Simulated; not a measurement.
Antifluorite K₂Te, relaxed with r2SCAN in a plane-wave code. Space group Fm-3m (No. 225), cubic; a = 8.182 Å in the conventional setting, 45.64 Å³ an atom. Te is surrounded by 8 K at 3.54 Å; K is surrounded by 4 Te at 3.54 Å.

The axes x, y and z are those of this cell:
```xyz
3
Lattice="0.0000 4.0909 4.0909 4.0909 0.0000 4.0909 4.0909 4.0909 0.0000" Properties=species:S:1:pos:R:3 pbc="T T T"
Te    0.0000    0.0000    0.0000
K     2.0454    2.0454    2.0454
K     6.1363    6.1363    6.1363
```

Unstrained: With PBE the valence top lies at L and the conduction bottom at Γ, 2.183 eV higher; the smallest vertical gap, at Γ, is 2.235 eV. The r2SCAN gap is indirect, 2.591 eV (L to Γ), below the direct gap of 2.645 eV at Γ. The HSE06 gap is indirect, 2.935 eV (L to Γ), below the direct gap of 2.981 eV at Γ. Meshes: PBE 6×6×6, r2SCAN 6×6×6, HSE06 4×4×4. Strains are changes of length per length. After each strain the atoms were relaxed again with r2SCAN within the symmetry that the strain leaves, so tilts or polar shifts that break it weren't tested; points keep the names that they have in the unstrained zone. No spin polarisation and no zero-point or thermal motion.

**Question.** Apply uniaxial +3.5 % along x, other directions held. How far does the gap move, against the unstrained cell?

**Answer.** PBE: the gap goes from 2.183 to 2.069 eV (-0.114 eV). r2SCAN: the gap goes from 2.591 to 2.477 eV (-0.114 eV). HSE06: the gap goes from 2.935 to 2.811 eV (-0.124 eV). The r2SCAN energy rises by 4.0 meV an atom.

**Question.** One strain changed the r2SCAN stress by xx -0.80, yy -0.80, zz -0.42 GPa (compression positive) and the gap by -0.146 eV (PBE), -0.146 eV (r2SCAN), -0.160 eV (HSE06). Which kind of strain was it, and roughly how large?

**Answer.** Biaxial +2.68 % in x and y, z held. The pattern of the stress gives the kind; the size needs the stiffness, so it is an estimate.

**Question.** Apply epitaxial -2.45 % in the xy plane, free normal strain +1.96 %. How far does the gap move, against the unstrained cell?

**Answer.** PBE: the gap goes from 2.183 to 2.202 eV (+0.019 eV); the edges go from L → Γ to Γ–K (0.89) → Γ. r2SCAN: the gap goes from 2.591 to 2.613 eV (+0.022 eV); the edges go from L → Γ to Γ–K (0.89) → Γ. HSE06: the gap goes from 2.935 to 2.965 eV (+0.030 eV). The r2SCAN energy rises by 4.6 meV an atom.

Spin-orbit coupling is left out, which matters wherever the heavy atoms make up the band edges.

The meshes of the hybrids are coarse, so their gaps aren't converged to the digits shown.

Wall-clock times with 3 atoms in the input: PBE single point (4 runs), 1.9 to 2.5 s each; r2SCAN single point (4 runs), 4.3 to 6.3 s each; HSE06 single point (4 runs), 49 to 87 s each. They ran on 2 to 4 threads (processor not recorded). The times give a sense of scale, and aren't a controlled comparison. The program was a development build.
